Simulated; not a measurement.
All numbers below come from DFT PBE, scalar-relativistic, plane waves, PAW. Settings: cutoff 420 eV, Γ-centred meshes spaced at most about 0.3 Å⁻¹, and about 0.25 Å⁻¹ or finer for metals (2π included), Gaussian smearing. No spin polarisation.

All energies are static (0 K, no zero-point motion).

**Question.** Which of these relaxed structures of Ti3Al2N5 is the lowest in energy?
A. Space group I4/mmm (No. 139), tetragonal, a = 2.943 Å, c = 21.306 Å. Ti on a site of symmetry 4mm is surrounded by 6 N at 2.09–2.23 Å, 8 Ti at 2.88–2.94 Å and 4 Al at 3.02 Å; around Ti on a site of symmetry 4/mmm lie 6 N at 2.08–2.11 Å, 4 Ti at 2.94 Å and 8 Al at 2.99 Å; Al is surrounded by 6 N at 2.00–2.14 Å, 4 Al at 2.94 Å and 8 Ti at 2.99–3.02 Å; around N on a site of symmetry 4mm lie 1 Al at 2.00 Å and 5 Ti at 2.09–2.17 Å; 2 more sites not described.
B. Space group R-3m (No. 166), trigonal, a = 2.950 Å, c = 36.488 Å. Ti on a site of symmetry -3m is surrounded by 6 N at 2.11 Å; Ti on a site of symmetry 3m is surrounded by 6 N at 2.08–2.16 Å, 9 Ti at 2.95–2.98 Å and 3 Al at 3.00 Å; around Al lie 6 N at 2.05–2.07 Å, 9 Al at 2.90–2.95 Å and 3 Ti at 3.00 Å; N on a site of symmetry 3m is surrounded by 6 Ti at 2.08–2.11 Å; 2 more sites not described.

**Answer.** B. The other, A, lies 61 meV/atom higher. Counting N atoms around Al and Ti (those within 1.25 times the shortest such distance or 1.15 times the sum of covalent radii, 1.27 where that leaves under three): B has Ti 6, Al 6; A has Ti 6, Al 6. Both come from invented guesses.

Cells relaxed within their symmetry can be saddle points. Some types were kept out of the candidates beforehand, so the set may lack a known form.
